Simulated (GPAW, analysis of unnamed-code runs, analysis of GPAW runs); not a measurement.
# Reproducing a measured local vibrational mode: C-H pair in GaAs (GPAW)

Subject: C-H pair in GaAs. Wanted: its local vibrational mode, in one set-up (PBE, plane waves 650 eV, 32-site cell, PBE lattice, k: the single point 1/4 1/4 1/4). The model is a cell of 32 host atoms with C put on another atom's site and H put in between. The frequencies come from force constants among the defect atom and its neighbours, with the masses of the isotopes named. This set-up takes another basis size than the usual one.

What was measured. C-H stretch, 1H: 2635.15 cm⁻¹, by infrared absorption (quoted in “Hydrogen in Compound Semiconductors”, 1993, E.E. Haller, quoting earlier work (1990)). C-D stretch, 2H: 1968.55 cm⁻¹, by infrared absorption (quoted in “Hydrogen in Compound Semiconductors”, 1993, E.E. Haller, quoting earlier work (1990)). The runs below try to reproduce this.

Calculated with GPAW 26.7.0; GPAW plane-wave PAW DFT, PBE; relaxation of all atoms of a defect supercell.

## (1) Set-up

The cell holds 33 atoms: 16 Ga, 15 As, 1 C and 1 H. Its edges and angles: a = 9.988 Å, b = 9.988 Å, c = 9.988 Å, α = 109.5°, β = 109.5°, γ = 109.5°. It derives from GaAs (space group F-43m). Nearest the centre at fractional (0.793, 0.500, 0.500): H33 at 0.45 Å, C31 at 0.67 Å, Ga3 at 2.51 Å, Ga16 at 2.65 Å, Ga10 at 2.67 Å, Ga15 at 2.67 Å, As19 at 3.71 Å, As18 at 3.72 Å.

The host's primitive cell comes from a first run (GPAW plane-wave PAW DFT, PBE; relaxation of cell and atoms of a defect-free cell): vectors of 4.078, 4.078 and 4.078 Å. That is 23.97 Å³ an atom, 6.1 % over the diffraction cell's volume. The supercell is built on it.

## (2) Relaxation, charge 0

Every later number rests on the structure around the defect, so the atoms are relaxed at the host's lattice first.

File run.py:

```python
import numpy as np
from ase.io import read, write
from ase.parallel import parprint, world
from gpaw import GPAW, PW
from ase.optimize import BFGS

atoms = read('POSCAR')
calc = GPAW(mode=PW(650),
            xc='PBE',
            kpts=[[0.25, 0.25, 0.25]],
            occupations={'name': 'fermi-dirac', 'width': 0.01},
            nbands=72,
            convergence={'density': 1e-05, 'forces': 0.001},
            maxiter=150,
            symmetry='off',
            txt='gpaw.txt')
atoms.calc = calc
opt = BFGS(atoms, trajectory='relax.traj', logfile='-')
done = opt.run(fmax=0.01, steps=80)
parprint('Converged:', done)
energy = atoms.get_potential_energy()
forces = atoms.get_forces()
parprint(f'Energy: {energy:.6f} eV, largest force {np.linalg.norm(forces, axis=1).max():.4f} eV/A')
calc.write('gs.gpw')
write('final.xyz', atoms)
for s in range(calc.get_number_of_spins()):
    parprint('Levels (eV), spin', s, calc.get_eigenvalues(kpt=0, spin=s)[-16:].round(3))
```

File POSCAR:

```
Ga As C  As H 
 1.0000000000000000
    -5.7667300428772297    5.7667300428772359   -5.7667300428772164
     5.7667300428772323    5.7667300428772519    5.7667300428772483
     5.7667300428772439   -5.7667300428772519   -5.7667300428772466
 Ga  As  C   As  H  
  16  14   1   1   1
Direct
 -0.0024118620871234 -0.0015247288701211 -0.0015147035480300
 -0.0011803634520761  0.2510084722254044  0.7490433509329267
  0.0436667688631669  0.4977723161656642  0.4979984964169817
  0.0015461117980307  0.7512453683539850  0.2524196096907256
  0.2519830821550155  0.0021440320429764  0.7518306817238199
  0.2478198732282769  0.2494147698761674  0.4982944882578854
  0.2490888930782020  0.5007361690649735  0.2484606106931045
  0.2510685527147820  0.7499346763729948 -0.0013769126781325
  0.5021924262807145  0.0004427462465101  0.5015305717255001
  0.5007721957919700  0.2517698524409802  0.2494653750667007
  0.5005157060099895  0.5014892358946726  0.0022444718236510
  0.5009479148695191  0.7505618666148727  0.7486584018980852
  0.7493327343107583 -0.0000480633150568  0.2516694571915518
  0.7510570243550088  0.2494149059949878  0.0016277543506406
  0.7489488494213552  0.4975573344503865  0.7487584941075566
  0.7494204787395272  0.7476583257364987  0.4992335637480594
 -0.0008409333256836 -0.0019157862307981  0.7503262513330153
  0.0000767707185411  0.2518421291569354  0.4995844187355218
 -0.0017196200298467  0.4994982310890002  0.2506466404845398
 -0.0000042359589435  0.7478779689863665 -0.0005875285553290
  0.2524480482898432  0.0013110146875033  0.5013389325924352
  0.2484452140279816  0.2506543529487524  0.2489411088262024
  0.2496905450633824  0.5010892898496612 -0.0013431558809394
  0.2497321316445937  0.7487617792077027  0.7511943228167570
  0.5003631624051428  0.0018384749759132  0.2495168290088829
  0.5003443724628353  0.2500411279072476 -0.0018501537590092
  0.5009037837283524  0.5020418328733477  0.7520854196349219
  0.5005198858503359  0.7494440408939586  0.4981886746976904
  0.7508013215617174 -0.0009432701688407 -0.0014529680166101
  0.7509191575882700  0.2490371521083863  0.7512690570928482
  0.7274010278311643  0.5013960227792231  0.5015233014179178
  0.7513772140762003  0.7523902481493338  0.2516694266017764
  0.8374634198861983  0.4994667371814210  0.4982958862586611
```

Started as:

```sh
> OMP_NUM_THREADS=1 mpirun -n 4 gpaw python run.py > stdout
```

Output:

```text
__  _  _
 | _ |_)|_||  |
 |__||  | ||/\| - 26.7.0

Input parameters:
  mode=PW(ecut=650.0),
  convergence={'density': 1e-05, 'forces': 0.001},
  kpts=KPoints(kpts=array([[0.25, 0.25, 0.25]])),
  maxiter=150,
  nbands=72,
  occupations=Occupations(name='fermi-dirac', width=0.01),
  symmetry=Symmetry(point_group=False, time_reversal=False),
  xc=XC(name='PBE')

Diagonalizing LCAO Hamiltonian
Converting LCAO to pw mode

                               Ga As

                                     Ga
                           As
                        Ga
                             As As
                             Ga
                 Ga As         Ga As
                     Ga  As       Ga
                      Ga             GaAs
             As           HC  As
                            Ga
                  As            As
               Ga            Ga  Ga
                       As
                     Ga
                         As As
                          Ga

Atoms  # Å, Bohr magnetons
|    | symbol |         x |         y |         z |    initial magnetic moments |
|----|--------|-----------|-----------|-----------|-----------------------------|
|  0 |     Ga | -0.003619 | -0.013966 |  0.013851 | ( 0.0000,  0.0000,  0.0000) |
|  1 |     Ga |  5.773836 | -2.878840 | -2.865226 | ( 0.0000,  0.0000,  0.0000) |
|  2 |     Ga |  5.490527 |  0.250510 | -0.253119 | ( 0.0000,  0.0000,  0.0000) |
|  3 |     Ga |  5.778949 |  2.885509 |  2.867677 | ( 0.0000,  0.0000,  0.0000) |
|  4 |     Ga |  2.894850 | -2.870122 | -5.776359 | ( 0.0000,  0.0000,  0.0000) |
|  5 |     Ga |  2.882727 | -0.006112 | -2.864332 | ( 0.0000,  0.0000,  0.0000) |
|  6 |     Ga |  2.883987 |  2.891233 |  0.018377 | ( 0.0000,  0.0000,  0.0000) |
|  7 |     Ga |  2.868886 |  5.780456 |  2.884767 | ( 0.0000,  0.0000,  0.0000) |
|  8 |     Ga | -0.001264 |  0.006370 | -5.785646 | ( 0.0000,  0.0000,  0.0000) |
|  9 |     Ga |  0.002670 |  2.901107 | -2.874529 | ( 0.0000,  0.0000,  0.0000) |
| 10 |     Ga |  0.018557 |  5.765349 | -0.007329 | ( 0.0000,  0.0000,  0.0000) |
| 11 |     Ga |  5.756767 |  2.899808 | -2.877855 | ( 0.0000,  0.0000,  0.0000) |
| 12 |     Ga | -2.870167 |  2.869613 | -5.772787 | ( 0.0000,  0.0000,  0.0000) |
| 13 |     Ga | -2.883448 |  5.760065 | -2.902221 | ( 0.0000,  0.0000,  0.0000) |
| 14 |     Ga |  2.868181 |  2.870377 | -5.767595 | ( 0.0000,  0.0000,  0.0000) |
| 15 |     Ga |  2.868783 |  5.754304 | -2.889107 | ( 0.0000,  0.0000,  0.0000) |
| 16 |     As |  4.320731 | -4.342826 | -4.333127 | ( 0.0000,  0.0000,  0.0000) |
| 17 |     As |  4.332831 | -1.428220 | -1.429106 | ( 0.0000,  0.0000,  0.0000) |
| 18 |     As |  4.335800 |  1.425143 |  1.444977 | ( 0.0000,  0.0000,  0.0000) |
| 19 |     As |  4.309447 |  4.316174 |  4.316223 | ( 0.0000,  0.0000,  0.0000) |
| 20 |     As |  1.442847 | -1.427726 | -4.339326 | ( 0.0000,  0.0000,  0.0000) |
| 21 |     As |  1.448316 |  1.442596 | -1.422837 | ( 0.0000,  0.0000,  0.0000) |
| 22 |     As |  1.442003 |  4.337290 |  1.457494 | ( 0.0000,  0.0000,  0.0000) |
| 23 |     As |  7.209704 |  1.426110 | -1.454166 | ( 0.0000,  0.0000,  0.0000) |
| 24 |     As | -1.435961 |  1.457165 | -4.313753 | ( 0.0000,  0.0000,  0.0000) |
| 25 |     As | -1.454101 |  4.337940 | -1.432762 | ( 0.0000,  0.0000,  0.0000) |
| 26 |     As |  4.343636 |  1.446643 | -4.330511 | ( 0.0000,  0.0000,  0.0000) |
| 27 |     As |  4.308398 |  4.335285 | -1.437441 | ( 0.0000,  0.0000,  0.0000) |
| 28 |     As | -4.343487 |  4.332608 | -4.326729 | ( 0.0000,  0.0000,  0.0000) |
| 29 |     As |  1.438148 |  1.434112 | -7.226584 | ( 0.0000,  0.0000,  0.0000) |
| 30 |      C |  1.588840 |  4.193991 | -4.195459 | ( 0.0000,  0.0000,  0.0000) |
| 31 |     As |  1.457152 |  7.220511 | -1.445468 | ( 0.0000,  0.0000,  0.0000) |
| 32 |      H |  0.924402 |  4.836177 | -4.822673 | ( 0.0000,  0.0000,  0.0000) |

Unit cell  # Å
| periodic |         x |         y |         z |  lengths |     angles |
|----------|-----------|-----------|-----------|----------|------------|
|      yes | -5.766730 |  5.766730 | -5.766730 | 9.988269 | 109.471221 |
|      yes |  5.766730 |  5.766730 |  5.766730 | 9.988269 | 109.471221 |
|      yes |  5.766730 | -5.766730 | -5.766730 | 9.988269 | 109.471221 |

Number of symmetries: 1
Symmetry operations  # r_c * U_cc + t_c -> r_c
|   | kind |            matrix            |
|---|------|------------------------------|
| 0 |  E   |  1, 0, 0,  0, 1, 0,  0, 0, 1 |

BZ-sampling:
  Number of BZ points: 1
  Number of IBZ points: 1

K-points  # in reciprocal-cell coordinates
|   |                                coordinates |     weight |
|---|--------------------------------------------|------------|
| 0 | (  0.25000000,   0.25000000,   0.25000000) | 1.00000000 |

Plane wave coefficients: 28928
Cutoff: 650.0 eV

Spin-components: 1 (collinear spins)
Bands:           72
Projectors:      163
Spin-degeneracy: 2
Datatype:        complex128

Density:
  Valence electrons: 128.0
  Components: 1
  Grid points: [60 60 60]
  Charge: 0.0  # |e|

Potential:
  Grid points: [60 60 60]

species:
  Ga:
    name:    Gallium
    Z:       31.0
    valence: 3
    core:    28
    charge:  0.0  # [|e|]
    compensation charges:
      type: gauss
      rc: 0.37  # [Å]
      lmax: 2
    cutoffs:
      filter: 2.06  # [Å]
      core: 4.17  # [Å]
    projectors
    | kind |    occ | energy [eV] | rcut [Å] |
    |------|--------|-------------|----------|
    |   4s |  2.000 |      -8.945 |    1.164 |
    |   4p |  1.000 |      -2.580 |    1.164 |
    |    s |        |      18.266 |    1.164 |
    |    p |        |      24.631 |    1.164 |
    |    d |        |       0.000 |    1.164 |

    Using partial waves for Ga as LCAO basis

  As:
    name:    Arsenic
    Z:       33.0
    valence: 5
    core:    28
    charge:  0.0  # [|e|]
    compensation charges:
      type: gauss
      rc: 0.33  # [Å]
      lmax: 2
    cutoffs:
      filter: 1.87  # [Å]
      core: 2.96  # [Å]
    projectors
    | kind |    occ | energy [eV] | rcut [Å] |
    |------|--------|-------------|----------|
    |   4s |  2.000 |     -14.487 |    1.058 |
    |   4p |  3.000 |      -5.196 |    1.058 |
    |    s |        |      12.725 |    1.058 |
    |    p |        |      22.016 |    1.058 |
    |    d |        |       0.000 |    1.058 |

    Using partial waves for As as LCAO basis

  C:
    name:    Carbon
    Z:       6.0
    valence: 4
    core:    2
    charge:  0.0  # [|e|]
    compensation charges:
      type: gauss
      rc: 0.20  # [Å]
      lmax: 2
    cutoffs:
      filter: 1.14  # [Å]
[...]
| 30 |      C |  1.635327 |  4.130889 | -4.130081 | ( 0.0000,  0.0000,  0.0000) |
[...]
| 32 |      H |  0.991614 |  4.770377 | -4.770019 | ( 0.0000,  0.0000,  0.0000) |

Unit cell  # Å
| periodic |         x |         y |         z |  lengths |     angles |
|----------|-----------|-----------|-----------|----------|------------|
|      yes | -5.766730 |  5.766730 | -5.766730 | 9.988269 | 109.471221 |
|      yes |  5.766730 |  5.766730 |  5.766730 | 9.988269 | 109.471221 |
|      yes |  5.766730 | -5.766730 | -5.766730 | 9.988269 | 109.471221 |

Initialization done in: 1.609 s

convergence criteria:
- Maximum integral of absolute [dens]ity change: 1e-05 electrons / valence electron
- Maximum change in the atomic [forces] across last 2 cycles: 0.001 eV/Ang OR
Maximum error relative to the maximum force is below inf
- Maximum [total energy] change in last 3 cyles: 0.0005 eV / valence electron
- Maximum integral of absolute [eigenst]ate change: 4e-08 eV^2 / valence electron
maximum number of iterations: 150

SCF iterations
|iter     | |      energy | eigst |  dens |force |
|---------|-|-------------|-------|-------|------|
|iter:   1| | -135.572356c| -5.97 |       |      |
|iter:   2| | -135.572353c| -7.53c| -3.94 |      |
|iter:   3| | -135.572346c| -6.92 | -4.00 |      |
|iter:   4| | -135.572346c| -7.86c| -4.38 |      |
|iter:   5| | -135.572345c| -8.00c| -4.73 |      |
|iter:   6| | -135.572345c| -8.42c| -5.15c|-1.90 |
|iter:   7| | -135.572345c| -9.01c| -5.50c|-3.41c|

Converged in 7 steps
SCF loop duration: 21.735 s (3.105 s/step)
Energy contributions relative to reference atoms: (reference = -1769739.466743)

Energy contributions:
  Kinetic:         290.177238
  Coulomb:        -260.261354
  Zero:              0.324824
  External:          0.000000
  Xc:             -165.813054
  Entropy:          -0.000000
  Spinorbit:         0.000000
  ----------------------------
  Free energy:    -135.572345
  Extrapolated:   -135.572345

dipole moment: (-79.775503, 80.116976, -79.612736)  # |e|*Ang

Fermi level: 4.274
Eigenvalues  # (at kpt = [0.250, 0.250, 0.250])
| band index |      eig [eV] | occ [0-2] |
|------------|---------------|-----------|
[...]
|        ... |               |           |
[...]
Gap: 1.560 eV
Transition (v -> c):
  (s=0, k=0, n=63, [0.25, 0.25, 0.25]) -> (s=0, k=0, n=64, [0.25, 0.25, 0.25])
No difference between direct/indirect transitions

Forces  # eV/Ang
|        x |        y |        z |
|----------|----------|----------|
[...]
Ga As

                                     Ga
                           As
                        Ga
                             As As
                             Ga
                 Ga As            As
                    Ga         Ga Ga
                       GaAs         Ga As
             As           HC  As
                            Ga
                  As         Ga As
               Ga                Ga
                       As
                     Ga  As
                            As
                          Ga

Atoms  # Å, Bohr magnetons
|    | symbol |         x |         y |         z |    initial magnetic moments |
|----|--------|-----------|-----------|-----------|-----------------------------|
[...]
|  8 |     Ga | -0.024225 |  0.034059 | -5.790361 | ( 0.0000,  0.0000,  0.0000) |
|  9 |     Ga |  0.279186 |  3.023419 | -3.021067 | ( 0.0000,  0.0000,  0.0000) |
| 10 |     Ga | -0.023948 |  5.793356 | -0.032038 | ( 0.0000,  0.0000,  0.0000) |
| 11 |     Ga |  5.750487 |  2.909597 | -2.906586 | ( 0.0000,  0.0000,  0.0000) |
| 12 |     Ga | -2.900351 |  2.829924 | -5.750334 | ( 0.0000,  0.0000,  0.0000) |
| 13 |     Ga | -2.900481 |  5.752749 | -2.828195 | ( 0.0000,  0.0000,  0.0000) |
| 14 |     Ga |  2.742133 |  3.024265 | -5.487986 | ( 0.0000,  0.0000,  0.0000) |
| 15 |     Ga |  2.742725 |  5.489415 | -3.023245 | ( 0.0000,  0.0000,  0.0000) |
[...]
| 23 |     As |  7.258740 |  1.486339 | -1.483438 | ( 0.0000,  0.0000,  0.0000) |
| 24 |     As | -1.367602 |  1.504521 | -4.293364 | ( 0.0000,  0.0000,  0.0000) |
| 25 |     As | -1.367437 |  4.296423 | -1.502656 | ( 0.0000,  0.0000,  0.0000) |
| 26 |     As |  4.313083 |  1.455164 | -4.327881 | ( 0.0000,  0.0000,  0.0000) |
| 27 |     As |  4.312444 |  4.330081 | -1.452318 | ( 0.0000,  0.0000,  0.0000) |
| 28 |     As | -4.334539 |  4.346250 | -4.344399 | ( 0.0000,  0.0000,  0.0000) |
| 29 |     As |  1.471741 |  1.504397 | -7.135097 | ( 0.0000,  0.0000,  0.0000) |
| 30 |      C |  1.635669 |  4.130522 | -4.129784 | ( 0.0000,  0.0000,  0.0000) |
| 31 |     As |  1.472645 |  7.136446 | -1.502833 | ( 0.0000,  0.0000,  0.0000) |
| 32 |      H |  0.991927 |  4.770309 | -4.769813 | ( 0.0000,  0.0000,  0.0000) |

Unit cell  # Å
| periodic |         x |         y |         z |  lengths |     angles |
|----------|-----------|-----------|-----------|----------|------------|
|      yes | -5.766730 |  5.766730 | -5.766730 | 9.988269 | 109.471221 |
|      yes |  5.766730 |  5.766730 |  5.766730 | 9.988269 | 109.471221 |
|      yes |  5.766730 | -5.766730 | -5.766730 | 9.988269 | 109.471221 |

Initialization done in: 1.030 s

convergence criteria:
- Maximum integral of absolute [dens]ity change: 1e-05 electrons / valence electron
- Maximum change in the atomic [forces] across last 2 cycles: 0.001 eV/Ang OR
Maximum error relative to the maximum force is below inf
- Maximum [total energy] change in last 3 cyles: 0.0005 eV / valence electron
- Maximum integral of absolute [eigenst]ate change: 4e-08 eV^2 / valence electron
maximum number of iterations: 150

SCF iterations
|iter     | |      energy | eigst |  dens |force |
|---------|-|-------------|-------|-------|------|
|iter:   1| | -135.572370c| -6.22 |       |      |
|iter:   2| | -135.572368c| -7.80c| -4.06 |      |
|iter:   3| | -135.572363c| -6.97 | -4.13 |      |
|iter:   4| | -135.572363c| -7.43c| -4.55 |      |
|iter:   5| | -135.572363c| -7.89c| -4.86 |      |
|iter:   6| | -135.572363c| -8.41c| -5.32c|-1.93 |
|iter:   7| | -135.572363c| -9.06c| -5.61c|-3.61c|

Converged in 7 steps
SCF loop duration: 28.922 s (4.132 s/step)
Energy contributions relative to reference atoms: (reference = -1769739.466743)

Energy contributions:
  Kinetic:         290.188980
  Coulomb:        -260.272094
  Zero:              0.324851
  External:          0.000000
  Xc:             -165.814100
  Entropy:          -0.000000
  Spinorbit:         0.000000
  ----------------------------
  Free energy:    -135.572363
  Extrapolated:   -135.572363

dipole moment: (-79.773286, 80.107143, -79.616574)  # |e|*Ang

Fermi level: 4.274
Eigenvalues  # (at kpt = [0.250, 0.250, 0.250])
| band index |      eig [eV] | occ [0-2] |
|------------|---------------|-----------|
[...]
|        ... |               |           |
[...]
|         64 |         5.263 |     0.000 |
|         65 |         5.349 |     0.000 |
|         66 |         5.531 |     0.000 |
|         67 |         5.531 |     0.000 |
|         68 |         5.824 |     0.000 |
|         69 |         6.203 |     0.000 |
|         70 |         6.341 |     0.000 |
|         71 |         6.341 |     0.000 |

Gap: 1.559 eV
Transition (v -> c):
  (s=0, k=0, n=63, [0.25, 0.25, 0.25]) -> (s=0, k=0, n=64, [0.25, 0.25, 0.25])
No difference between direct/indirect transitions

Forces  # eV/Ang
|        x |        y |        z |
|----------|----------|----------|
[...]
|  0.00012 | -0.00013 |  0.00295 |  # As  25
| -0.00086 |  0.00122 | -0.00085 |  # As  26
| -0.00024 |  0.00066 | -0.00097 |  # As  27
| -0.00344 |  0.00402 | -0.00272 |  # As  28
| -0.00071 | -0.00091 |  0.00136 |  # As  29
|  0.00015 |  0.00263 |  0.00731 |  # C   30
| -0.00018 |  0.00115 |  0.00255 |  # As  31
|  0.00322 |  0.00083 |  0.00017 |  # H   32

# Writing to gs.gpw (mode='')
```

It took 9.8 min on 4 MPI ranks of Arm Neoverse V1, shared host; peak memory 1.3 GiB; 39 min of CPU time.

[end of part 1 of 2]

[Logs are printed without paths, hosts, clocks, repeated set-up lines and the standing remarks that a program may print on its own settings, such as how far it seeks lower states.]

[Hosts, paths, dates, database ids (printed as entryN), source tags and the programs' standing remarks are cut or masked in the printed files.]

[For some hosts the program warned that the k-mesh of the response run may be too coarse for force constants and the static dielectric constant; such warnings are not shown here.]
